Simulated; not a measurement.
# How well the gap of Ga2AsP (zincblende [001] superlattice) (P-4m2) can be computed

The study climbs from cheap functionals to G0W0 on Ga2AsP (zincblende [001] superlattice) (P-4m2) and then asks what each convergence step is worth.

Calculated with an electronic-structure code; density functionals, hybrids, G0W0, plane waves, PAW.

The structure was built from a prototype and need not be the compound's stable phase.

## (1) Set-up

It takes space group P-4m2 (No. 115, tetragonal). The conventional cell has a = 3.926 Å, b = 3.926 Å, c = 5.554 Å, α = 90.00°, β = 90.00°, γ = 90.00°. Nearest to Ga lie 2 P at 2.38 Å and 2 As at 2.43 Å. Nearest to As lie 4 Ga at 2.43 Å. Nearest to P lie 4 Ga at 2.38 Å. It derives from GaAs. Farther neighbours are not listed.

The start is a generated structure, not a measured one.

## (2) Relaxing the structure

A relaxation at this level of theory: leftover forces would pass straight into the levels.

This step: DFT, PBEsol, plane waves, PAW; PAW set soft_1.

input.yaml

```yaml
crystal:
  lattice:
    - [3.9259275598, 0.0, 0.0]
    - [0.0, 3.9259275598, 0.0]
    - [0.0, 0.0, 5.5539592172]
  atoms:
    - { symbol: Ga, position: [0.0, 0.0, 0.1204266859] }
    - { symbol: As, position: [0.5, 0.0, 0.3795733141] }
    - { symbol: Ga, position: [0.5, 0.5, 0.6387199423] }
    - { symbol: P, position: [0.0, 0.5, 0.8795733141] }
kpoints:
  mp_grid: { grid: [6, 6, 4] }
hamiltonian:
  xc: pbesol
  pseudopotentials: { kind: paw, paw: { folder: soft_1 }, xc_functional: pbe }
scf:
  occupations: { method: fermi_dirac, width: 0.02 }
relax:
  f_tol: 0.015
  max_steps: 100
  cell: {}
output:
  write_density: true
  write_potential: true
  elf: true
  volumetric_format: npy
```

Launch:

```console
> dft run input.yaml --threads 8 --pin off --max-ram 17510MiB --backend cpu --events-out ev --progress --plain --runs-dir out
```

Numbers of over 12 decimals in the logs are rounded to 6 here.

What it wrote:

```text
Engine: dft, aarch64-unknown-linux-gnu
Pseudopotentials: kind: paw
Pseudopotential: Ga, paw, valence charge 13, recommended cutoff 420 eV (normal), soft_1/Ga.paw
Pseudopotential: As, paw, valence charge 15, recommended cutoff 420 eV (normal), soft_1/As.paw
Pseudopotential: P, paw, valence charge 5, recommended cutoff 420 eV (normal), soft_1/P.paw
Functional definition: PBEsol
  exchange = pbesol_x
  correlation = pbesol_c
Crystal: 4 atoms, lattice volume = 85.603 Å³
Basis set: ecut = 420 eV, 1715 PW (Γ), exchange–correlation on 54×54×80 points (8 copies of the dense FFT grid, shifted against one another)
Bands: 28, of which v1, the nominal top of the filled ones, is band 23 counted from 1 (22 counted from 0)
Symmetry: 8 space group operations
Space group: P-4m2 (ITA 115), of the structure as read, at distance tolerance 4.4e-5 Å
k-points: 30 of 144 (time reversal used)
Non-local potential: Ga, projectors of the file, l = 0: 2, l = 1: 2, l = 2: 3, l = 3: 1
Non-local potential: As, projectors of the file, l = 0: 2, l = 1: 2, l = 2: 3, l = 3: 1
Non-local potential: P, projectors of the file, l = 0: 2, l = 1: 2, l = 2: 1
PAW form: soft (Blöchl's): semilocal exchange-correlation on the pseudo side does not see the compensation charge
PAW frozen core: Ga, regenerated for the run's functional, and the local potential with it (the file was generated under x = pbe(κ = 0.804, μ = 0.219515), c = pbe(β = 0.066725))
PAW frozen core: As, regenerated for the run's functional, and the local potential with it (the file was generated under x = pbe(κ = 0.804, μ = 0.219515), c = pbe(β = 0.066725))
PAW frozen core: P, regenerated for the run's functional, and the local potential with it (the file was generated under x = pbe(κ = 0.804, μ = 0.219515), c = pbe(β = 0.066725))
PAW one-centre angular grid: Ga, 590 points (default); XC on 64 Gauss nodes
PAW one-centre angular grid: As, 590 points (default); XC on 64 Gauss nodes
PAW one-centre angular grid: P, 110 points (default); XC on 64 Gauss nodes
Initial density: superposition of atomic densities (chi_scale 0.1, normalization cell, long waves kept (reshape's long-wave potential 0.02 eV rms))
Initial wavefunctions: pseudopotential atomic-orbital guess
Functional: x = pbesol(κ = 0.804, μ = 0.123457), c = pbesol(β = 0.046)
SCF iter   1: F=—  HF=-13041.173324 eV  |F-HF|=—  |Δ(HF+E_count)|=         —  Δρ=4.47e-2  dr2=1.17e0  ethr=3.10e-3  ⟨swp⟩=7.2  Hψ=3982  notcnv=0
preconditioner: auto → Resta (q_TF=auto, 2.460 Å⁻¹)  ε∞=3.8  [insulator: Δε(μ)=1.033 eV  Ē_g=14.325 eV  σ=0.020 eV  W_gap=1.00  n_scr=20 (ndim 8)  ℏωp=24.1 eV  f_vac=0.000  D(μ)=0.00/eV (n_scr^D=0)  ε∞_Penn≈3.8]
[...]
relax step   3: F+E_penalty+E_count = -13040.88458730 eV  Δ(F+E_penalty+E_count) = +3.973e-5 eV  max|allowed force component| = 4.219e-3 eV/Å  Δτ_max = 0.0000 Å  P = -0.040 GPa  Ω = 85.395 Å³  stress off target by 4.57e-2 GPa  SCF on the basis re-selected at this cell (its energy is not comparable with the rows above)  (6 SCF iters)
basis re-selected at this cell: Δ(F+E_penalty+E_count) = +3.973e-5 eV, ΔP = +0.000 GPa vs the last step (what re-selecting the basis moved, of the pressure what is left beyond the Pulay correction that the steps carried, after the strain that the cell walked since its last selection, with what the two solves' SCF thresholds leave and, on support functions, any second-order correction that the steps lacked; it is no m [...]
SCF converged after 6 iterations
Free energy (F): -13040.884587 eV
Harris-Foulkes:  -13040.884587 eV  (|F-HF|=0.00e0)
Internal energy: -13040.884587 eV  (E = F + TS)
E sigma→0 (E₀):  -13040.884587 eV
Fermi energy:    7.999312 eV
--- Per-component energies (eV) ---
  E_band       = -383.941962
  E_kinetic    = 390.607865
  E_local      = -5529.816114  (includes V_loc(G=0)·N_el)
  E_nonlocal   = -543.275993
  E_hartree    = 3240.853400
  E_xc         = -268.024318
  E_vxc        = -247.220304  (∫ρ·V_xc dr)
  E_paw        = -6418.938219  (= ΣΔE_a)
  E_vpaw       = -935.943639  (= ΣTr[D̂ρ^β])
  E_aug_tail   = -0.000429  (compensation charges beyond the density's cutoff)
  E_ewald      = -3915.029262
  E_core_change = 2.738485  (= ΣΔE_core)
  E_smearing   = -0.000000  (= −TS)
  E_closure    = 0.000000  (closes the sum)
  Σ components = -13040.884587   (vs F -13040.884587, Δ=0.00e0)
--- Forces (eV/Å), atoms counted from 1 ---
  atom   1  Ga     0.00000000     0.00000000    -0.00421945
  atom   2  As     0.00000000     0.00000000    -0.00000000
  atom   3  Ga     0.00000000     0.00000000     0.00421945
  atom   4  P      0.00000000     0.00000000    -0.00000000
  max |Σ_I F_I| component: 1.99e-16 eV/Å
--- Stress (GPa, compression-positive) ---
       -0.045745       0.000000       0.000000
        0.000000      -0.045745       0.000000
        0.000000       0.000000      -0.029691
  P = ⅓ Tr σ = -0.0404 GPa (-0.404 kbar)
--- Band table (eV; the first three rows and the last of 30) ---
  k-point 0: bands = [... 19 lower, 4.6978, 7.4478, 7.4711, 7.4711, 8.5107, 8.8934, 9.0275, 11.2081, ... 1 higher]
  k-point 1: bands = [... 19 lower, 4.9482, 5.6731, 6.8164, 6.8164, 8.8392, 9.6573, 10.1429, 10.6932, ... 1 higher]
  k-point 2: bands = [... 19 lower, 5.4709, 5.4709, 5.9893, 5.9893, 9.2049, 9.5844, 10.8293, 10.9595, ... 1 higher]
  k-point 29: bands = [... 19 lower, 3.8434, 3.8434, 3.9945, 4.0174, 12.0370, 12.1214, 12.1742, 12.1742, ... 1 higher]
--- Relaxed structure (2 steps of the walk, 2 accepted, 1 SCFs on fresh bases) ---
  F+E_penalty+E_count = -13040.88458730 eV   max|allowed force component| = 4.219e-3 eV/Å   (the final SCF, on the basis selected at the relaxed cell)
  cell:  # Å, volume = 85.3952 Å³
    - [3.926093, 0.0, 0]
    - [0.0, 3.926093, 0.0]
    - [0, 0.0, 5.540033]
  atoms:
    - { symbol: Ga, position: [0, 0.0, 0.120734] }
    - { symbol: As, position: [0.5, 0.0, 0.379573] }
    - { symbol: Ga, position: [0.5, 0.5, 0.638413] }
    - { symbol: P, position: [0, 0.5, 0.879573] }
```

The job ended after 3.4 s (8 threads of Arm Neoverse V2, shared host; peak memory 0.46 GiB; 22 s of CPU time).

Step by step:

| step | energy less that of the first step (eV) | largest force component (eV/Å) | pressure (GPa) | volume (Å³) |
| --- | --- | --- | --- | --- |
| 1 | 0.0000 | 0.0222 | -0.23 | 85.60 |
| 2 | -0.0003 | 0.0042 | -0.04 | 85.40 |
| 3* | -0.0003 | 0.0042 | -0.04 | 85.40 |

Relaxation steps marked * repeat the geometry before them on a plane-wave basis chosen anew for their cell, so energy and pressure can jump there.

The run keeps the 8 symmetry operations that it works with, so distortions that break them were not tested.

```csv
"conventional cell, symmetrised",before,after,change
a (Å),3.926,3.926,+0.0 %
b (Å),3.926,3.926,+0.0 %
c (Å),5.554,5.540,-0.3 %
volume (Å³/atom),21.40,21.35,-0.2 %
```

The relaxed structure:

```xyz
4
Lattice="3.9261 0.0000 0.0000 0.0000 3.9261 0.0000 0.0000 0.0000 5.5400" Properties=species:S:1:pos:R:3 pbc="T T T"
Ga    0.0000    0.0000    0.6689
As    1.9630    0.0000    2.1028
Ga    1.9630    1.9630    3.5368
P     0.0000    1.9630    4.8729
```

## (3) PBEsol bands

The cheap functional maps the bands first; the places of the edges decide which points the dearer methods must see.

input.yaml

```yaml
crystal:
  lattice:
    - [3.9260928781, 0.0, 0.0]
    - [0.0, 3.9260928781, 0.0]
    - [0.0, 0.0, 5.5400331922]
  atoms:
    - { symbol: Ga, position: [0.0, 0.0, 0.1207339346] }
    - { symbol: As, position: [0.5, 0.0, 0.3795733141] }
    - { symbol: Ga, position: [0.5, 0.5, 0.6384126936] }
    - { symbol: P, position: [0.0, 0.5, 0.8795733141] }
kpoints:
  mp_grid: { grid: [6, 6, 4] }
  band_path:
    path:
      - [[0.0, 0.0, 0.0], [0.0, 0.5, 0.0], [0.5, 0.5, 0.0], [0.0, 0.0, 0.0], [0.0, 0.0, 0.5], [0.0, 0.5, 0.5], [0.5, 0.5, 0.5], [0.0, 0.0, 0.5]]
      - [[0.0, 0.5, 0.0], [0.0, 0.5, 0.5]]
      - [[0.5, 0.5, 0.0], [0.5, 0.5, 0.5]]
    npoints: 10
hamiltonian:
  xc: pbesol
  pseudopotentials: { kind: paw, paw: { folder: soft_1 }, xc_functional: pbe }
scf:
  occupations: { method: fermi_dirac, width: 0.02 }
  n_extra_bands: 5
output:
  eigenvalues: true
  forces: true
  stress: true
  write_density: true
  write_potential: true
  elf: true
  volumetric_format: npy
```

What it wrote:

```text
[...]
Crystal: 4 atoms, lattice volume = 85.395 Å³
Basis set: ecut = 420 eV, 1691 PW (Γ), exchange–correlation on 54×54×80 points (8 copies of the dense FFT grid, shifted against one another)
Bands: 28, of which v1, the nominal top of the filled ones, is band 23 counted from 1 (22 counted from 0)
Symmetry: 8 space group operations
[...]
k-points: 30 of 144 (time reversal used)
[...]
SCF iter   1: F=—  HF=-13041.174183 eV  |F-HF|=—  |Δ(HF+E_count)|=         —  Δρ=4.48e-2  dr2=1.18e0  ethr=3.10e-3  ⟨swp⟩=7.3  Hψ=3976  notcnv=0
[...]
SCF iter   9: F=-13040.884587 eV  HF=-13040.884587 eV  |F-HF|=6.22e-9  |Δ(HF+E_count)|=   5.60e-7  Δρ=3.08e-6  dr2=7.03e-9  ethr=2.17e-10  ⟨swp⟩=15.3  Hψ=6315  notcnv=0
SCF 1 converged in 9 iterations: F = -13040.884587 eV  dr2 = 7.03e-9
[...]
NSCF: frozen V_eff on 93 k-points
SCF converged after 9 iterations
Free energy (F): -13040.884587 eV
[...]
Internal energy: -13040.884587 eV  (E = F + TS)
E sigma→0 (E₀):  -13040.884587 eV
Fermi energy:    7.999306 eV
[...]
--- Forces (eV/Å), atoms counted from 1 ---
  atom   1  Ga     0.00000000     0.00000000    -0.00422018
  atom   2  As    -0.00000000     0.00000000     0.00000000
  atom   3  Ga     0.00000000     0.00000000     0.00422018
  atom   4  P     -0.00000000     0.00000000     0.00000000
  max |Σ_I F_I| component: 5.29e-17 eV/Å
--- Stress (GPa, compression-positive) ---
       -0.045725       0.000000      -0.000000
        0.000000      -0.045725       0.000000
       -0.000000       0.000000      -0.029670
  P = ⅓ Tr σ = -0.0404 GPa (-0.404 kbar)
--- Band table (eV; the first three rows and the last of 30) ---
  k-point 0: bands = [... 19 lower, 4.6978, 7.4478, 7.4711, 7.4711, 8.5107, 8.8934, 9.0276, 11.2081, ... 1 higher]
  k-point 1: bands = [... 19 lower, 4.9482, 5.6731, 6.8164, 6.8164, 8.8392, 9.6573, 10.1429, 10.6932, ... 1 higher]
  k-point 2: bands = [... 19 lower, 5.4710, 5.4710, 5.9893, 5.9893, 9.2049, 9.5844, 10.8293, 10.9595, ... 1 higher]
  k-point 29: bands = [... 19 lower, 3.8434, 3.8434, 3.9945, 4.0174, 12.0370, 12.1213, 12.1742, 12.1742, ... 1 higher]
```

Wall time 2.4 s (8 threads); peak memory 0.49 GiB; 17 s of CPU time.

Numbers from this step:

```
pressure             : -0.04037 GPa
filled bands         : 23
gap                  : 1.040 eV
valence top at       : Γ
conduction bottom at : Γ
least direct gap     : 1.040 eV
```

The gap is direct, at Γ.

Electronic bands along the path, in eV, zero at the top of the highest nominally filled band:

```
    point  band 20  band 21  band 22  band 23  band 24  band 25  band 26  band 27
        Γ    -2.77    -0.02     0.00     0.00     1.04     1.42     1.56     3.74
  halfway    -2.97    -2.36    -1.40    -0.27     1.87     2.64     4.10     4.22
        X    -3.47    -3.42    -1.54    -0.98     2.60     3.11     5.48     5.53
  halfway    -3.12    -3.11    -2.69    -2.38     2.54     2.64     3.13     3.43
        M    -2.85    -2.72    -2.72    -2.61     1.15     1.63     1.63     1.67
  halfway    -3.65    -3.40    -1.73    -1.71     1.97     3.32     4.62     4.63
        Γ    -2.77    -0.02     0.00     0.00     1.04     1.42     1.56     3.74
  halfway    -2.52    -1.80    -0.65    -0.65     1.37     2.19     2.67     3.22
        Z    -2.00    -2.00    -1.48    -1.48     1.73     2.11     3.36     3.49
  halfway    -1.84    -1.76    -1.69    -1.21     2.24     2.52     4.11     4.33
        R    -1.47    -1.18    -1.13    -0.88     1.20     1.24     4.38     4.49
  halfway    -3.43    -3.15    -1.99    -1.98     3.17     3.19     4.04     4.19
        A    -3.63    -3.63    -3.48    -3.45     4.57     4.65     4.70     4.70
  halfway    -3.57    -3.35    -1.32    -1.17     2.78     2.94     5.25     5.40
        Z    -2.00    -2.00    -1.48    -1.48     1.73     2.11     3.36     3.49
jump to X    -3.47    -3.42    -1.54    -0.98     2.60     3.11     5.48     5.53
  halfway    -2.37    -2.33    -1.50    -0.93     2.16     2.38     4.43     4.61
        R    -1.47    -1.18    -1.13    -0.88     1.20     1.24     4.38     4.49
jump to M    -2.85    -2.72    -2.72    -2.61     1.15     1.63     1.63     1.67
  halfway    -3.21    -3.21    -3.19    -3.09     2.38     2.71     2.77     2.77
        A    -3.63    -3.63    -3.48    -3.45     4.57     4.65     4.70     4.70
```

ELF in the ca plane at fractional y = 0.000, with atoms of Ga and As within 0.2 Å of it. It is the smooth field of the valence electrons, not physical close to the nuclei.

Values, 10 rows by 15 columns, each cell a mean:
```
0.17 0.04 0.03 0.15 0.29 0.37 0.27 0.13 0.05 0.02 0.02 0.04 0.11 0.23 0.25
0.25 0.21 0.21 0.33 0.54 0.66 0.57 0.41 0.23 0.09 0.03 0.03 0.07 0.17 0.23
0.23 0.28 0.42 0.65 0.76 0.70 0.62 0.58 0.49 0.27 0.09 0.03 0.04 0.08 0.16
0.15 0.35 0.61 0.72 0.61 0.37 0.34 0.55 0.60 0.46 0.19 0.05 0.02 0.03 0.06
0.09 0.31 0.58 0.63 0.37 0.09 0.09 0.40 0.63 0.55 0.27 0.08 0.02 0.01 0.02
0.11 0.32 0.60 0.67 0.47 0.16 0.16 0.47 0.62 0.52 0.24 0.07 0.02 0.02 0.04
0.20 0.33 0.55 0.74 0.73 0.59 0.54 0.59 0.56 0.37 0.14 0.04 0.03 0.05 0.11
0.24 0.26 0.31 0.48 0.70 0.72 0.63 0.53 0.37 0.16 0.05 0.03 0.05 0.12 0.21
0.22 0.11 0.10 0.23 0.38 0.52 0.43 0.26 0.12 0.04 0.02 0.03 0.09 0.20 0.24
0.13 0.07 0.10 0.12 0.26 0.29 0.19 0.07 0.03 0.01 0.02 0.04 0.12 0.24 0.25
```
Columns run along c (5.5 Å), rows up along a (3.9 Å). Atoms in or near the plane, at fractional coordinates: Ga at (0.12, 0.00), As at (0.38, 0.50).

Electrostatic potential energy in the ca plane at fractional y = 0.000, with atoms of Ga and As within 0.2 Å of it. With pseudopotentials it is smooth inside the atoms' cores, unlike the true potential.

Values in eV, 10 rows by 15 columns, each cell a mean:
```
 9 34 35 13 -1  7 10 11 11 12 12 11 11  8  0
-2  3  4 -2  2  6  7  9 10 11 11 11 11  9  5
 6  3  2  3 -2 -7 -7  0  7 10 11 11 11 10  9
10  9  7 -1 -7  4  4 -9  0  9 11 11 11 11 10
11 10  7 -6  3 33 33  0 -5  8 10 11 11 11 11
10 10  7 -4 -2 22 22 -4 -3  8 10 11 11 11 11
 8  7  6  2 -7 -8 -8 -7  4  9 11 11 11 11 10
 1 -2 -2  0  3  1  2  6  9 11 11 11 11 10  7
 1 20 22  4  0  7  9 10 11 11 11 11 11  9  2
15 37 38 19 -1  7 10 11 11 12 12 11 10  8 -1
```
Columns run along c (5.5 Å; values clipped at the 3rd and 97th percentile), rows up along a (3.9 Å). Atoms in or near the plane, at fractional coordinates: Ga at (0.12, 0.00), As at (0.38, 0.50).

## (4) PBEsol+SOC

The many-body steps leave out spin-orbit coupling, so its effect is taken from a two-component run, with twice the bands.

This step: DFT, PBEsol with spin-orbit coupling, plane waves, PAW; PAW set soft_1.

input.yaml

```yaml
crystal:
  lattice:
    - [3.9260928781, 0.0, 0.0]
    - [0.0, 3.9260928781, 0.0]
    - [0.0, 0.0, 5.5400331922]
  atoms:
    - { symbol: Ga, position: [0.0, 0.0, 0.1207339346] }
    - { symbol: As, position: [0.5, 0.0, 0.3795733141] }
    - { symbol: Ga, position: [0.5, 0.5, 0.6384126936] }
    - { symbol: P, position: [0.0, 0.5, 0.8795733141] }
kpoints:
  mp_grid: { grid: [6, 6, 4] }
  band_path:
    path:
      - [0.0, 0.0, 0.0]
      - [0.0, 0.5, 0.0]
      - [0.5, 0.5, 0.0]
      - [0.0, 0.0, 0.5]
      - [0.0, 0.5, 0.5]
      - [0.5, 0.5, 0.5]
    npoints: 1
hamiltonian:
  xc: pbesol
  pseudopotentials: { kind: paw_fr, paw: { folder: soft_1 }, xc_functional: pbe }
scf:
  occupations: { method: fermi_dirac, width: 0.02 }
  n_extra_bands: 10
magnetization:
  noncollinear: true
  spin_orbit: true
output:
  eigenvalues: true
  forces: true
  stress: true
```

What it wrote:

```text
[...]
non-collinear run that drives no moment, with spin-orbit: no starting moment large enough to seed its density (crystal.atoms[].spin), no starting occupations that ask for one, no magnetisation constraint and no magnetic field, so the semilocal B_xc is pinned to zero
Crystal: 4 atoms, lattice volume = 85.395 Å³
[...]
k-point 0: bands = [... 42 lower, 7.5257, 7.5257, 7.5469, 7.5469, 8.5113, 8.5113, 8.8934, 8.8934, ... 6 higher]
  k-point 1: bands = [... 42 lower, 6.7618, 6.7618, 6.8697, 6.8697, 8.8389, 8.8389, 9.6569, 9.6569, ... 6 higher]
  k-point 2: bands = [... 42 lower, 5.9329, 5.9329, 6.0413, 6.0413, 9.2041, 9.2041, 9.5835, 9.5835, ... 6 higher]
  k-point 29: bands = [... 42 lower, 3.9770, 3.9770, 4.0371, 4.0371, 12.0029, 12.0029, 12.1203, 12.1203, ... 6 higher]
[key lines of the parts left out:]
SCF converged after 9 iterations
Magnetization: |M| = 0.0000 μB,  M = (+0.0000, +0.0000, +0.0000) μB
Free energy (F): -13041.160508 eV
Fermi energy:    8.032025 eV
P = ⅓ Tr σ = -0.0538 GPa (-0.538 kbar)
```

Run time: 7.7 s. Hardware: 8 threads; peak memory 1.1 GiB; 56 s of CPU time.

Numbers from this step:

| Item | Value |
| --- | --- |
| pressure | -0.05379 GPa |
| gap | 0.9643 eV |
| valence top at | Γ |
| conduction bottom at | Γ |
| least direct gap | 0.9643 eV |

The gap stands −0.08 eV against PBEsol.

## (5) HSE06

The screened hybrid is the usual rung above semilocal functionals: a quarter of exact exchange, cut off beyond a few ångström.

This step: DFT, HSE06, plane waves, PAW; PAW set soft_1.

input.yaml: that of step 4 with these lines changed.

```diff
@@ -11,3 +11,3 @@
 kpoints:
-  mp_grid: { grid: [6, 6, 4] }
+  mp_grid: { grid: [4, 4, 4] }
   band_path:
@@ -22,13 +22,8 @@
 hamiltonian:
-  xc: pbesol
-  pseudopotentials: { kind: paw_fr, paw: { folder: soft_1 }, xc_functional: pbe }
+  xc: hse06
+  pseudopotentials: { kind: paw, paw: { folder: soft_1 } }
 scf:
-  occupations: { method: fermi_dirac, width: 0.02 }
-  n_extra_bands: 10
-magnetization:
-  noncollinear: true
-  spin_orbit: true
+  occupations: { method: fixed }
+  n_extra_bands: 5
 output:
   eigenvalues: true
-  forces: true
-  stress: true
```

What it wrote:

```text
[...]
davidson cushion auto → on  (no smearing: the cushion is to keep the highest requested band from converging to the state above it; pin scf.eigensolver.cushion to override)
Crystal: 4 atoms, lattice volume = 85.395 Å³
Basis set: ecut = 420 eV, 1691 PW (Γ)
Bands: 28, of which v1, the nominal top of the filled ones, is band 23 counted from 1 (22 counted from 0)
Symmetry: 8 space group operations
[...]
k-points: 18 of 64 (time reversal used)
[...]
Fermi energy:    7.161837 eV
[...]
--- Band table (eV; the first three rows and the last of 18) ---
  k-point 0: bands = [... 19 lower, 4.1565, 7.1551, 7.1618, 7.1618, 9.1543, 9.4162, 9.5372, 11.7900, ... 1 higher]
  k-point 1: bands = [... 19 lower, 4.4320, 5.4145, 6.4784, 6.4784, 9.3118, 10.1919, 10.7937, 11.2644, ... 1 higher]
  k-point 2: bands = [... 19 lower, 5.0002, 5.0002, 5.5913, 5.5913, 9.7395, 10.0791, 11.4755, 11.6022, ... 1 higher]
  k-point 17: bands = [... 19 lower, 3.2704, 3.2704, 3.4445, 3.5121, 12.6066, 12.6840, 12.9667, 12.9667, ... 1 higher]
[key lines of the parts left out:]
Free energy (F): -13182.100137 eV
```

Elapsed: 21 s, on 8 threads; peak memory 1.9 GiB; 2.3 min of CPU time.

Numbers from this step:

```yaml
gap: 1.891 eV
valence_top_at: Γ
conduction_bottom_at: M
least_direct_gap: 1.993 eV
```

The gap stands +0.85 eV against PBEsol, and the conduction bottom moves to (0.500, 0.500, 0.000).

(Part 1 of 2 ends here.)

[Paths, hosts, dates, memory and timing lines, banners, echoed tables and standing remarks are left out of the program output.]

[Logs are printed without paths, hosts, clocks, repeated set-up lines and the standing remarks that a program may print on its own settings, such as how far it seeks lower states.]

[Runs of the session that timed out or met a known fault of the program may be left out.]

[Cells called generated may have been cut or substituted from an entry of the Crystallography Open Database or the Materials Project.]

[Hosts, paths, dates, database ids (printed as entryN), source tags and the programs' standing remarks are cut or masked in the printed files.]
